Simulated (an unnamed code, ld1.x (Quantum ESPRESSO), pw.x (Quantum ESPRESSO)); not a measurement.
## Equation-of-state test of one PAW potential (antimony)

| Item | Value |
| --- | --- |
| Element | Sb |
| Generator | ld1.x (Quantum ESPRESSO) 7.5 |
| Type | PAW |
| Functional | PBE |
| Relativity | scalar-relativistic |
| Frozen core | [Kr] |
| Valence charge | 15 |
| Reference configuration | 4d10 5s2 5p3 |
| Partial waves | 5s (bound): rcut 1.95, rcutus 2.15 bohr; 5s channel at 0.05 Ry: rcut 1.95, rcutus 2.15 bohr; 5p (bound): rcut 2.00, rcutus 2.50 bohr; 5p channel at 1.45 Ry: rcut 2.00, rcutus 2.50 bohr; 4d (bound): rcut 1.25, rcutus 1.60 bohr; 4d channel at 0.95 Ry: rcut 1.25, rcutus 1.60 bohr |
| Local potential | all-electron potential smoothed inside 2.30 bohr (lloc = -2) |
| Core correction | Bessel-smoothed model core inside 1.40 bohr |
| Augmentation charge | PSQ, inside the norm-conserving radii |

Atomic tests: cutoffs needed: 55 Ry and 100 Ry (the cutoffs (Ry, on a coarse ladder) from which the occupation-weighted sum of valence levels, in a spherical-Bessel basis at the reference potential, stays within 10 and 1 mRy of its value at 400 Ry); ghost test: no extra level below or beside the all-electron valence levels (s, p, d, f tested) (spherical-Bessel basis up to 400 Ry, 20 bohr box); largest excitation error: -38 meV (all-electron minus pseudo) for 4d10 5s1 5p0, out of 7 test configurations.

Crystal test: fcc Sb in pw.x 7.5, no spin, 12³ k-points, Fermi–Dirac smearing 0.01 Ry, cutoffs 120/900 Ry. The reference is all-electron LAPW (unnamed code) with the same functional, mesh and smearing; V0 and B0 come from Birch–Murnaghan fits to the pressures at five volumes. Errors are pseudo minus all-electron; Δ is the rms difference of the E(V) curves that follow from these fits, minima aligned, over ±6 % about the mean V0. Mesh and smearing are coarse, so the numbers serve the comparison and aren't converged zero-temperature values; the lattice is a test structure that the element need not adopt.

```csv
V (Å³/atom),P all-electron (GPa),P pseudo (GPa)
26.216,3.31,3.95
26.906,1.55,2.11
27.596,-0.00,0.50
28.286,-1.35,-0.92
28.976,-2.54,-2.15
```

All-electron: a0 = 4.797 Å (V0 = 27.60 Å³/atom), B0 = 57.8 GPa.

Pseudopotential: mean pressure error (GPa): +0.51; a0 (Å): 4.810; a0 error (%): +0.28; B0 error (%): +0.6; Δ (meV/atom): 3.0.

Problem. At the middle volume, how do free energy and pressure move when the wave cutoff is lowered (ecutrho held at 900 Ry)?

Solution.

| cutoff (Ry) | shift of F (meV/atom) | shift of P (GPa) |
| --- | --- | --- |
| 54 | +151.3 | -1.67 |
| 72 | +17.7 | -0.37 |
| 96 | +6.7 | -0.26 |

The run at the middle volume (72 k-points, 9 iterations) took about 96 s on one core of a shared host (Neoverse-V1, 32 threads, 247 GiB, load 26).
